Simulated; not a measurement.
input.yaml

```yaml
crystal:
  lattice:
    - [0.0, 1.4848997422, 1.4848997422]
    - [1.4848997422, 0.0, 1.4848997422]
    - [1.4848997422, 1.4848997422, 0.0]
  atoms:
    - { symbol: C, position: [0.0, 0.0, 0.0] }
hamiltonian:
  xc: revpbe
  pseudopotentials:
    kind: paw
    paw:
      C: "pseudopotentials/C.paw"
basis:
  ecutwfc: 420
  fft_grid_basis: typed
kpoints:
  mp_grid: { grid: [20, 20, 20], shift: [0, 0, 0] }
magnetization:
  spin_polarized: false
scf:
  occupations: { method: fermi_dirac, width: 0.1 }
  lower_state_search: "off"
output:
  stress: true
```

Terminal output

```
Engine: dft, aarch64-unknown-linux-gnu
Pseudopotentials: kind: paw
Pseudopotential: C, paw, valence charge 4, recommended cutoff 420 eV (normal) 
Functional definition: revPBE
  parameter kappa = 1.245
  parameter beta = 0.06672455060314922
  exchange = pbe_x(kappa = kappa, mu = beta*pi^2/3)
  correlation = pbe_c(beta = beta)
Crystal: 1 atoms, lattice volume = 6.548 Å³
Basis set: ecut = 420 eV, 137 PW (Γ)
Bands: 6, of which v1, the nominal top of the filled ones, is band 2 counted from 1 (1 counted from 0)
Symmetry: 48 space group operations
Space group: Fm-3m (ITA 225), of the structure as read, at distance tolerance 1.9e-5 Å
k-points: 256 of 8000
Non-local potential: C, projectors of the file, l = 0: 2, l = 1: 2, l = 2: 1
PAW form: soft (Blöchl's): semilocal exchange-correlation on the pseudo side does not see the compensation charge
PAW frozen core: C, regenerated for the run's functional, and the local potential with it (the file was generated under x = pbe(κ = 0.804, μ = 0.2195149727645171), c = pbe(β = 0.06672455060314922))
PAW one-centre angular grid: C, 110 points (default); XC on 64 Gauss nodes
Initial density: superposition of atomic densities (neutral atoms: chi_scale 0, normalization atom), corrected by the library's trained network
Initial wavefunctions: pseudopotential atomic-orbital guess
Functional: x = revpbe(κ = 1.245, μ = 0.2195149727645171), c = pbe(β = 0.06672455060314922)
SCF iter   1: F=—  HF=-247.282529 eV  |F-HF|=—  |Δ(HF+E_count)|=         —  Δρ=4.84e-3  dr2=4.48e-4  ethr=1.77e-3  ⟨swp⟩=4.8  Hψ=11882  notcnv=0
SCF iter   2: F=—  HF=-247.282557 eV  |F-HF|=—  |Δ(HF+E_count)|=   2.89e-5  Δρ=2.40e-3  dr2=1.14e-4  ethr=1.12e-5  ⟨swp⟩=1.1  Hψ=3606  notcnv=0
SCF iter   3: F=—  HF=-247.282643 eV  |F-HF|=—  |Δ(HF+E_count)|=   8.53e-5  Δρ=4.52e-4  dr2=8.15e-6  ethr=2.85e-6  ⟨swp⟩=2.3  Hψ=1989  notcnv=0
SCF iter   4: F=—  HF=-247.282641 eV  |F-HF|=—  |Δ(HF+E_count)|=   1.68e-6  Δρ=3.15e-4  dr2=3.81e-6  ethr=2.04e-7  ⟨swp⟩=1.0  Hψ=1492  notcnv=0
iter 5 did not close the SCF: its close was put off for the readings that it lacked (scf_convergence_deferred on its scf_iter line)
SCF iter   5: F=-247.282640 eV  HF=-247.282640 eV  |F-HF|=2.24e-8  |Δ(HF+E_count)|=   1.10e-6  Δρ=2.46e-5  dr2=1.09e-8  ethr=9.54e-8  ⟨swp⟩=2.0  Hψ=1988  notcnv=0
SCF iter   6: F=-247.282640 eV  HF=-247.282640 eV  |F-HF|=2.17e-9  |Δ(HF+E_count)|=   2.59e-8  Δρ=1.22e-5  dr2=6.08e-9  ethr=2.74e-10  ⟨swp⟩=1.0  Hψ=4259  notcnv=0
SCF 1 converged in 6 iterations: F = -247.282640 eV  dr2 = 6.08e-9
SCF converged after 6 iterations
Free energy (F): -247.282640 eV
Harris-Foulkes:  -247.282640 eV  (|F-HF|=2.17e-9)
Internal energy: -247.269982 eV  (E = F + TS)
E sigma→0 (E₀):  -247.276311 eV
Entropy (-TS):   -0.012658 eV (-12.658 meV/atom)
Fermi energy:    12.336022 eV
--- Per-component energies (eV) ---
  E_band       = 18.419781
  E_kinetic    = 79.670142
  E_local      = -37.096604  (includes V_loc(G=0)·N_el)
  E_nonlocal   = 28.400049
  E_hartree    = 4.694866
  E_xc         = -46.937148
  E_vxc        = -58.080572  (∫ρ·V_xc dr)
  E_paw        = -98.144919  (= ΣΔE_a)
  E_vpaw       = -3.863249  (= ΣTr[D̂ρ^β])
  E_aug_tail   = 0.000001  (compensation charges beyond the density's cutoff)
  E_ewald      = -177.844703
  E_core_change = -0.011667  (= ΣΔE_core)
  E_smearing   = -0.012658  (= −TS)
  E_closure    = 0.000000  (closes the sum)
  Σ components = -247.282640   (vs F -247.282640, Δ=0.00e0)
--- Stress (GPa, compression-positive) ---
       23.394113       0.000000       0.000000
       -0.000000      23.394113       0.000000
       -0.000000      -0.000000      23.394113
  P = ⅓ Tr σ = 23.3941 GPa (233.941 kbar)
```

Run time: the revPBE equation of state behind this took 0.47 s on 2 threads of Arm Neoverse V2. The host was shared with other jobs. The program was a development build.
